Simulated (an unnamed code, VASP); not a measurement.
One calculation of CuO, two programs

INCAR

```
PREC = Accurate
ENCUT = 520
EDIFF = 1E-6
ISMEAR = -1
SIGMA = 0.05
LREAL = F
LASPH = T
NELM = 60
ALGO = Normal
ISIF = 2
LWAVE = F
LCHARG = T
GGA = PE
LELF = T
LVHAR = T
NBANDS = 25
```

File KPOINTS:

```
regular mesh
0
Gamma
  9 9 5
```

File POSCAR:

```
CuO
1.0
    3.3312928712      0.0000000000      0.0000000000
   -1.6656464306      2.8849842492      0.0000000000
    0.0000000000      0.0000000000      5.4558885767
Cu O
2 2
Direct
    0.6666666667      0.3333333333      0.0000000000
    0.3333333333      0.6666666667      0.5000000000
    0.6666666667      0.3333333333      0.6252000000
    0.3333333333      0.6666666667      0.1252000000
```

Contents of input.yaml:

```yaml
crystal:
  lattice:
    - [3.3312928712, 0.0, 0.0]
    - [-1.6656464306, 2.8849842492, 0.0]
    - [0.0, 0.0, 5.4558885767]
  atoms:
    - { symbol: Cu, position: [0.6666666667, 0.3333333333, 0.0] }
    - { symbol: Cu, position: [0.3333333333, 0.6666666667, 0.5] }
    - { symbol: O, position: [0.6666666667, 0.3333333333, 0.6252] }
    - { symbol: O, position: [0.3333333333, 0.6666666667, 0.1252] }
hamiltonian:
  xc: pbe
  pseudopotentials: { kind: paw }
kpoints:
  mp_grid: { grid: [9, 9, 5] }
scf:
  occupations: { method: fermi_dirac, width: 0.05 }
output:
  forces: true
  stress: true
  eigenvalues: true
```

Measurements of this composition are mostly on another form, of space group No. 15.

Alike in both runs: task single point; functional PBE; k mesh 9 × 9 × 5; occupations fermi-dirac, width 0.05 eV; no spin polarisation.

|  | VASP | unnamed code |
| --- | --- | --- |
| version | VASP 6.6.1 | unnamed code |
| potentials or method | VASP PAW PBE potentials, release 64 (Cu, O) | unnamed-code PAW |
| plane-wave cutoff (eV) | 520 | 420 |
| valence electrons in the cell | 34 | 50 |

The unnamed code gave:

| Property | Result |
| --- | --- |
| gap on the k mesh at the Fermi level (eV) | none |
| pressure (GPa) | -12.4 |
| largest component of the traceless stress (GPa) | 0.73 |
| rms of the force components (eV/Å) | 0.034 |

Which values does VASP return?

gap on the k mesh at the Fermi level (eV): none; pressure (GPa): -12.0; largest component of the traceless stress (GPa): 0.71; rms of the force components (eV/Å): 0.033.

Atom by atom the forces differ by 0.001 eV/Å (rms over components). A gap of «none» marks a metal or a gap that the smearing closes. The two sets of potentials don't hold the same shells in valence.

Caveats: the run has no spin polarisation; semilocal functionals often make such compounds metallic where correlation or magnetic order opens a gap, which also shifts bond lengths; the pressure holds a Pulay correction of +0.6 GPa for the finite cutoff (unnamed code).

How long it took:

- unnamed code: 5.7 s of wall time on 2 threads of an AMD EPYC (Zen 3), started by `dft run input.yaml --threads 2 --pin off --max-ram 5632MiB --backend cpu --events-out ev --progress --plain --runs-dir out`.

Each run was timed once on a shared host, so it is rough. A run may also have computed things that aren't shown. The unnamed code was a development build. These times show the scale of the cost.
